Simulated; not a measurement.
A relaxed cell of ZrW2 is given with its symmetry left out. It comes from a database structure that was distorted and then relaxed.

The calculation used DFT PBE, scalar-relativistic, plane waves, PAW. Cutoff 420 eV, Γ-centred mesh, Gaussian smearing, no spin polarisation.

```yaml
crystal:
  lattice:
    - [0.00000, 3.82704, 3.82704]
    - [3.82704, 0.00000, 3.82704]
    - [3.82704, 3.82704, 0.00000]
  atoms:
    - { symbol: Zr, position: [0.75000, 0.75000, 0.75000] }
    - { symbol: Zr, position: [0.50000, 0.50000, 0.50000] }
    - { symbol: W, position: [0.12500, 0.62500, 0.12500] }
    - { symbol: W, position: [0.12500, 0.12500, 0.62500] }
    - { symbol: W, position: [0.12500, 0.12500, 0.12500] }
    - { symbol: W, position: [0.62500, 0.12500, 0.12500] }
```

Energies over the elements count from the elements' standard structures at the same level, with no fitted energy shifts.

Problem. Find its symmetry and describe it.

Solution. Fd-3m (No. 227), the cubic Laves (C15) type. Conventional cell: a = 7.654 Å. Zr has 12 W at 3.17 Å and 4 Zr at 3.31 Å; around W lie 6 W at 2.71 Å and 6 Zr at 3.17 Å.

Problem. How far does it lie from the elements in energy?

Solution. −0.14 eV/atom. Whether it is stable depends on the other phases of the system, which aren't compared here.

Problem. Is it a metal?

Solution. Yes, bands cross the Fermi level on the 8×8×8 mesh.

The last run used an 8×8×8 mesh for its 6-atom cell and Gaussian smearing of 0.10 eV. These runs have no spin–orbit coupling, which can matter for W. Symmetry constrained the relaxation, so the result can be a saddle point.

Wall time of the runs with 6 atoms in the input, where recorded: PBE single point (2 runs), 8 to 29 s each; PBE cell relaxation (2 runs), 42 s to 1.7 min each. They ran on one thread of Intel Xeon at 2.5 GHz (Skylake/Cascade Lake). Launch command: `dft run input.yaml --threads 1 --pin off --max-ram 2560MiB --backend cpu --events-out ev --progress --plain --runs-dir out`. This isn't a like-for-like benchmark. The hosts were shared with other jobs. The program was a development build.
